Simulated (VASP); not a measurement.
# PbS, charges projected on sites: which settings are enough?

PbS, Fm-3m (no. 225), 2 atoms in the cell. PBEsol, site projections; PAW potentials Pb_d, S (PBE set). VASP 6.6.1.

Wanted: projected electrons within 0.01 e.

Projected electrons: the deviation is the largest of any single atom's charge.

POSCAR:
```
PbS
1.0
    0.0000000000      2.9657500000      2.9657500000
    2.9657500000      0.0000000000      2.9657500000
    2.9657500000      2.9657500000      0.0000000000
Pb S
1 1
Direct
    0.0000000000      0.0000000000      0.0000000000
    0.5000000000      0.5000000000      0.5000000000
```

The series start from Cutoff ENCUT (eV): 500; k mesh: 6 × 6 × 6; PREC: Accurate. Each series keeps the choices made before it, and each single choice may use up half of a tolerance. Times cover all steps of a run.

## Cutoff ENCUT (eV)

| Cutoff ENCUT (eV) | Projected electrons, largest deviation (e) | Time (s) |
|---|---|---|
| 300 | 0.006 | 7.3 |
| 400 | 0.002 | 12 |
| 500 | 0.001 | 12 |
| 700 (reference) | 0.000 | 19 |

Chosen: 400, the loosest value from which every tighter one stays within half of the tolerance.

## k mesh

| k mesh | Projected electrons, largest deviation (e) | Time (s) |
|---|---|---|
| 3 × 3 × 3 | 0.007 | 7.3 |
| 5 × 5 × 5 | 0.002 | 11 |
| 6 × 6 × 6 | 0.001 | 12 |
| 8 × 8 × 8 | 0.001 | 15 |
| 11 × 11 × 11 (reference) | 0.000 | 24 |

Chosen: 5 × 5 × 5.

## PREC

| PREC | Projected electrons, largest deviation (e) | Time (s) |
|---|---|---|
| Accurate | 0.000 | 11 |
| Normal | 0.000 | 7.8 |
| Single | 0.003 | 7.3 |

Chosen: Accurate; Single would be accurate enough too and is faster here.

## All choices together

| Input | Projected electrons, largest deviation (e) | Time (s) |
|---|---|---|
| program defaults, k points 0.5 per Å apart (naive) | 0.022 | 4.7 |
| chosen settings | 0.003 | 11 |
| reference settings throughout | 0.000 | 41 |

The tolerance is met.

## The input

INCAR.step1:
```
SYSTEM = PbS
ALGO = Normal
EDIFF = 1E-6
ENCUT = 400
GGA = PS
ISMEAR = 0
KPAR = 2
LASPH = .True.
LCHARG = .False.
LREAL = .False.
LWAVE = .True.
NBANDS = 17
NELM = 120
PREC = Accurate
SIGMA = 0.02
```

INCAR.step2, as INCAR.step1 but for:
```
- ALGO = Normal
- LWAVE = .True.
- NELM = 120
+ ALGO = None
+ ISTART = 1
+ LORBIT = 11
+ LWAVE = .False.
+ NELM = 1
```

INCAR.step3, as INCAR.step2 but for:
```
- LORBIT = 11
+ LORBIT = 1
+ RWIGS = 1.460 1.050
```

KPOINTS:
```
Automatic mesh
0
Gamma
  5 5 5
  0 0 0
```

Commands (each step's output is kept before the next begins):
```
cat potpaw_PBE.64/Pb_d/POTCAR potpaw_PBE.64/S/POTCAR > POTCAR
cp INCAR.step1 INCAR
mpirun -np 2 vasp_std > vasp.out
cp INCAR.step2 INCAR
mpirun -np 2 vasp_std > vasp.out
cp INCAR.step3 INCAR
mpirun -np 2 vasp_std > vasp.out
```

Limits: no moments are computed without spin; projected charges hang on the spheres or projectors and don't add up to the electrons in the cell.

The chosen input took VASP 6.6.1 11 s on 2 cores (Intel Xeon Platinum 8488C (Sapphire Rapids)), a shared host.
